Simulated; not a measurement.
# ThX (zincblende): trends with X

Computed with an electronic-structure code (plane waves, PAW, 500 eV cutoff): r²SCAN, scalar-relativistic, spin polarisation where moments were expected, Gaussian smearing of 0.05 eV.

Each member was relaxed to zero pressure in space group F-43m; constants are those of the conventional cell. Not every member need form in this structure.

```csv
X,a (Å),V (Å³/atom),shortest unlike bond (Å),gap (eV),B0 (GPa),E_f (eV/atom)
N‡,5.556,21.44,2.41,metal,113,-1.36
P,?,?,?,?,?,?
S,6.374,32.36,2.76,under 0.1,72,-1.30
As,6.621,36.28,2.87,metal,65,–
Sb,?,?,?,?,?,?
```

Problem. Estimate the row for X = P.

Solution. a (Å) 6.446, V (Å³/atom) 33.48, shortest unlike bond (Å) 2.79, gap (eV) metal, B0 (GPa) 71, E_f (eV/atom) -0.91.

Problem. Estimate the row for X = Sb.

Solution. a (Å) 7.074, V (Å³/atom) 44.25, shortest unlike bond (Å) 3.06, gap (eV) metal, B0 (GPa) 50, E_f (eV/atom) -0.25.

The volume runs from 21.44 Å³/atom (N) to 44.25 Å³/atom (Sb). The bands overlap or come within 0.1 eV for S; the others are metals.

Down the group N–P–As–Sb the volume grows by 106 % as the atoms gain shells; the longer bonds are softer (B0 from 113 GPa for N to 50 GPa for Sb); E_f weakens from -1.36 (N) to -0.25 eV/atom (Sb) along with the longer bonds and the falling electronegativity of the changed element (N 3.04, P 2.19, Sb 2.05 on Pauling's scale).

‡ The elastic check found it unstable, so the cell may be held only by its symmetry; for metals the mesh of that check is too coarse to be sure. No mark: no distortion tried lowers the energy by 0.5 meV/atom or more (2 in metals), or none was tried. The heavy elements are treated without spin–orbit coupling. The PAW datasets are PBE ones. Gaps are (generalised) Kohn–Sham gaps. Semilocal functionals put them too low, often by a third to a half, so a small gap or a slight overlap here can be a sizeable gap in the solid. E_f is the formation energy from the elements run alike, at 0 K, without zero-point energy or any correction for the binding of gas molecules or dispersion between the molecules, chains or layers of the solid elements; it is good to about 0.01 eV/atom as a calculation.

All runs used the PAW datasets of the set soft_2.

Cost: 29 of the runs behind this (r2SCAN single point; inputs of 2 atoms) needed 2.7 to 83 s of wall time each (median 13 s), on 2 threads of Arm Neoverse V2 (where recorded). Some hosts were shared, so the times are rough. The program was a development build.
